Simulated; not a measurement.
Theory: DFT PBE, scalar-relativistic, plane waves, PAW. Several structures of Al4Ga3 were relaxed, and the powder pattern of one of them was computed from 10° to 70° in 2θ (λ = 1.5406 Å; lines under 1 % are left out).

Cu Kα1 powder pattern (kinematic, no thermal factors).
```
2θ (°)  relative intensity
 15.24                  21
 21.62                  11
 23.19                  11
 27.87                  15
 30.77                  11
 31.92                   9
 34.51                   9
 38.88                 100
 41.99                   7
 44.07                  35
 46.90                   2
 47.41                  14
 49.60                   3
 50.09                   2
 50.38                   6
 52.67                   2
 55.44                   3
 57.59                   4
 59.95                   3
 62.50                   4
 64.09                  11
 66.72                  19
 68.90                   2
 69.13                   2
```

Question: Which structure gives it?
A.

```cif
data_structure
_symmetry_space_group_name_H-M 'I4/mmm'
_symmetry_Int_Tables_number 139
_cell_length_a 2.8916
_cell_length_b 2.8916
_cell_length_c 29.3200
_cell_angle_alpha 90.000
_cell_angle_beta 90.000
_cell_angle_gamma 90.000
_cell_volume 245.16
loop_
_atom_site_label
_atom_site_type_symbol
_atom_site_symmetry_multiplicity
_atom_site_Wyckoff_symbol
_atom_site_fract_x
_atom_site_fract_y
_atom_site_fract_z
_atom_site_occupancy
Al1 Al 4 e 0.00000 0.00000 0.14880 1
Al2 Al 4 e 0.50000 0.50000 0.21642 1
Ga1 Ga 4 e 0.50000 0.50000 0.07772 1
Ga2 Ga 2 a 0.00000 0.00000 0.00000 1
```

B.

```cif
data_structure
_symmetry_space_group_name_H-M 'P4/mmm'
_symmetry_Int_Tables_number 123
_cell_length_a 5.8074
_cell_length_b 5.8074
_cell_length_c 3.8319
_cell_angle_alpha 90.000
_cell_angle_beta 90.000
_cell_angle_gamma 90.000
_cell_volume 129.23
loop_
_atom_site_label
_atom_site_type_symbol
_atom_site_symmetry_multiplicity
_atom_site_Wyckoff_symbol
_atom_site_fract_x
_atom_site_fract_y
_atom_site_fract_z
_atom_site_occupancy
Al1 Al 4 k 0.23885 0.23885 0.50000 1
Ga1 Ga 2 f 0.00000 0.50000 0.00000 1
Ga2 Ga 1 c 0.50000 0.50000 0.00000 1
```

C.

```cif
data_structure
_symmetry_space_group_name_H-M 'R-3m:H'
_symmetry_Int_Tables_number 166
_cell_length_a 2.9130
_cell_length_b 2.9130
_cell_length_c 49.9072
_cell_angle_alpha 90.000
_cell_angle_beta 90.000
_cell_angle_gamma 120.000
_cell_volume 366.76
loop_
_atom_site_label
_atom_site_type_symbol
_atom_site_symmetry_multiplicity
_atom_site_Wyckoff_symbol
_atom_site_fract_x
_atom_site_fract_y
_atom_site_fract_z
_atom_site_occupancy
Al1 Al 6 c 0.66667 0.33333 0.76435 1
Al2 Al 6 c 0.33333 0.66667 0.81031 1
Ga1 Ga 6 c 0.00000 0.00000 0.71698 1
Ga2 Ga 3 a 0.00000 0.00000 0.00000 1
```

D.

```cif
data_structure
_symmetry_space_group_name_H-M 'P6mm'
_symmetry_Int_Tables_number 183
_cell_length_a 5.3288
_cell_length_b 5.3288
_cell_length_c 5.2088
_cell_angle_alpha 90.000
_cell_angle_beta 90.000
_cell_angle_gamma 120.000
_cell_volume 128.09
loop_
_atom_site_label
_atom_site_type_symbol
_atom_site_symmetry_multiplicity
_atom_site_Wyckoff_symbol
_atom_site_fract_x
_atom_site_fract_y
_atom_site_fract_z
_atom_site_occupancy
Al1 Al 3 c 0.50000 0.00000 0.55531 1
Al2 Al 1 a 0.00000 0.00000 0.33283 1
Ga1 Ga 2 b 0.33333 0.66667 0.05426 1
Ga2 Ga 1 a 0.00000 0.00000 0.84003 1
```

Answer: B. Its strongest line, at 2θ = 38.88°, has d = λ/(2 sin θ) = 2.314 Å and is the (2 0 1) reflection of the conventional P4/mmm cell with a = 5.807 Å, c = 3.832 Å. The others have their strongest lines at 37.8° (A); 37.8° (C); 37.9° (D).

The cells needn't be stable.
